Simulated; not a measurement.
# Hf2TaN4: start and end of a relaxation

Recipe of this trial structure of Hf2TaN4: species swapped into a database cell of ZnIn2S4 (P3m1, No. 156), with Ta on the Zn sites, Hf on the In sites and N on the S sites. Its size is a rough estimate.

POSCAR.start

```
Hf Ta N
1.0
     3.32207    0.00000    0.00000
    -1.66103    2.87700    0.00000
     0.00000    0.00000   10.72256
Hf Ta N
2 1 4
Direct
  0.66667 0.33333 0.39281
  0.33333 0.66667 0.07610
  0.00000 0.00000 0.70332
  0.33333 0.66667 0.74330
  0.33333 0.66667 0.27007
  0.00000 0.00000 0.49218
  0.00000 0.00000 0.99023
```

Method: DFT PBE, scalar-relativistic, plane waves, PAW. Cutoff 420 eV, Gaussian smearing, Γ-centred meshes. Cell and atoms relax first on a coarse mesh, the cell is then made exact in the group found at 0.06 to 0.08 Å, and last on a converged mesh; the steps can't lower the symmetry of their start. No spin polarisation.

POSCAR.end

```
Hf Ta N
1.0
     3.46008    0.00000    0.00000
    -1.73004    2.99652    0.00000
     0.00000    0.00000    8.95488
Hf Ta N
2 1 4
Direct
  0.66667 0.33333 0.38486
  0.33333 0.66667 0.04083
  0.00000 0.00000 0.72469
  0.33333 0.66667 0.75710
  0.33333 0.66667 0.27158
  0.00000 0.00000 0.50483
  0.00000 0.00000 0.98411
```

The symmetry stays P3m1 (No. 156). The volume per atom shrinks by 9.4 %, from 14.6 to 13.3 Å³. The shortest distance stays 1.97 Å (Ta–N). The ratio c/a of the conventional cell changes by a factor of 0.80.

For Hf2TaN4, the volume per atom is 13.26 Å³ and the density is 10.62 g/cm³. The energy over the elements is −1.34 eV/atom and the gap on the 12×12×4 mesh of the 7-atom cell is 0 eV (a metal).

Energies over the elements count from the elements' standard structures at the same level (N₂ as a molecule), with no fitted energy shifts.

The last run used Gaussian smearing of 0.10 eV. Spin–orbit coupling, which can matter for Hf and Ta, is left out. A structure relaxed within its symmetry needn't be a true minimum. Another cell of the same search, in C2/m, lies 85 meV/atom lower, so this cell isn't the stable form at this level.

Wall times with 7 atoms in the input, where recorded: PBE single point (2 runs), 23 to 24 s each; PBE cell relaxation (3 runs), 24 s to 5.8 min each. They ran on one thread of Intel Xeon at 2.7 GHz. Launch command: `dft run input.yaml --threads 1 --pin off --max-ram 2560MiB --backend cpu --events-out ev --progress --plain --runs-dir out`. The times give a sense of scale, and aren't a controlled comparison. The hosts were shared, and the program was a development build.
